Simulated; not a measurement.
## Notes on Rb$_{2}$PtF$_{6}$

```
F Pt Rb
1.0
     6.01596    0.00000    0.00000
    -3.00798    5.20997    0.00000
     0.00000    0.00000    4.84619
F Pt Rb
6 1 2
Cartesian
  -1.6544 4.4285 1.2115
  0.0000 1.5630 1.2115
  1.6544 4.4285 1.2115
  4.6624 0.7815 3.6346
  1.3536 0.7815 3.6346
  3.0080 3.6470 3.6346
  0.0000 0.0000 0.0000
  -0.0003 3.4735 3.5862
  3.0083 1.7365 1.2600
```

Method: PBE, no spin polarisation; PAW, plane waves to 420 eV, 5×5×5 Γ-centred mesh, fermi-dirac occupations (width 0.0242 eV), atoms fixed.

Question: What is the band gap?

Answer: The gap is 2.43 eV, indirect (the least direct gap found is 2.43 eV).

Question: Which orbitals make up the band edges?

Answer: Within 0.7 eV of the edges, the states project mainly on Pt d (51 %) and F p (47 %) below the gap and on Pt d (53 %) and F p (42 %) above it.

Question: Where is the largest force?

Answer: The largest is on F2 (and as large on other atoms): 0.61 eV/Å, components (0.00, 0.13, -0.59). It makes 65° with the line to a nearest neighbour, Pt7 at 1.98 Å.

Question: Describe some of the short contacts.

Answer: F–Pt at 1.98 Å: least valence density 0.83 e/Å³ and ELF 0.21 there. Rb–F at 3.01 Å: least valence density 0.07 e/Å³ and ELF 0.02 there, a closed-shell (ionic or weak) contact. Both are smooth PAW fields, read partly inside the augmentation spheres.

Question: Which element gives electrons and which takes them?

Answer: Bader charges in e: Rb +0.92, Pt +1.85, F -0.61. In the mean Pt gives up most and F takes most.

Origin: a known structure type with other elements, at an estimated volume, so it need not be a known compound. Caveats: no spin-orbit coupling, which can shift this gap by tenths of an eV.

The run behind this (9 atoms in its input) took 63 s of wall time on one thread (processor not recorded). The program was a development build.
